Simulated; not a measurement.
All numbers below come from an electronic-structure code, DFT PBE, scalar-relativistic, plane waves, PAW. Cutoff 420 eV, Γ-centred meshes of about 0.25 Å⁻¹ or finer for metals and 0.3 Å⁻¹ for insulators (2π included), Gaussian smearing. No spin polarisation.

Temperature and zero-point effects are left out.

Two relaxed structures of SnGe₃Te₄:

A.

```
CELL_PARAMETERS angstrom
2.14668 1.23939 14.70927
-2.14668 1.23939 14.70927
0.00000 -2.47878 14.70927
ATOMIC_POSITIONS crystal
Sn 0.99940 0.99940 0.99940
Ge 0.49950 0.49950 0.49950
Ge 0.75238 0.75238 0.75238
Ge 0.24671 0.24671 0.24671
Te 0.13295 0.13295 0.13295
Te 0.38587 0.38587 0.38587
Te 0.88021 0.88021 0.88021
Te 0.62698 0.62698 0.62698
```

B.

```
CELL_PARAMETERS angstrom
4.30242 2.48400 3.73691
-4.30242 2.48400 3.73691
0.00000 -4.96800 3.73691
ATOMIC_POSITIONS crystal
Sn 0.01017 0.01017 0.01017
Ge 0.99223 0.49142 0.49142
Ge 0.49142 0.49142 0.99223
Ge 0.49142 0.99223 0.49142
Te 0.03154 0.52240 0.03154
Te 0.03154 0.03154 0.52240
Te 0.52240 0.03154 0.03154
Te 0.52928 0.52928 0.52928
```

Problem. Which arrangement of the elements on these sites is preferred, and by what margin?

Solution. A is lower, by 8 meV/atom. The two share one framework of sites and differ in which element sits where. A has Sn and Ge ordered on rock salt sites, space group R3m (No. 160), 29.4 Å³/atom and a gap of 0.53 eV on its mesh; B has Sn and Ge ordered on rock salt sites, space group R3m (No. 160), 30.0 Å³/atom and a gap of 0.14 eV. Counting Te atoms around Ge and Sn (those within 1.25 times the shortest such distance or 1.15 times the sum of covalent radii; a plus sign parts nearer from farther groups), A has Sn 3+3, Ge 3+3 and B has Sn 6, Ge 3+3. In A, around Sn lie 3 Te at 3.02 Å and 3 Te at 3.41 Å; Ge on its first site is surrounded by 3 Te at 2.88 Å and 3 Te at 3.24 Å; Te on its first site is surrounded by 3 Ge at 2.88 Å and 3 Ge at 3.24 Å; 5 more sites not described. In B, around Sn lie 6 Te at 3.03–3.20 Å; Ge is surrounded by 3 Te at 2.86–2.88 Å and 3 Te at 3.38–3.39 Å; Te on a site of symmetry m has 2 Ge at 2.86 Å, 2 Sn at 3.03–3.20 Å and 2 Ge at 3.39 Å; 1 more site not described. Both come from trial cells of a structure search.

Spin–orbit coupling, which can matter for Te, is left out. Kohn–Sham gaps at this level usually fall short of measured ones. The missing spin–orbit coupling can work the other way here. Small gaps are read on the mesh alone, and bands can cross between its points. Cells relaxed within their symmetry can be saddle points.

Of two of the runs behind this (PBE cell relaxation; inputs of 8 atoms), the shorter needed 2.9 min of wall time and the longer 12 min, on 1 to 4 threads of Intel Xeon at 2.5 GHz (Skylake/Cascade Lake). Launch command of the longer: `dft run input.yaml --threads 4 --pin off --max-ram 10240MiB --backend cpu --events-out ev --progress --plain --runs-dir out`. The hosts were shared, so the times are rough. The program was a development build.
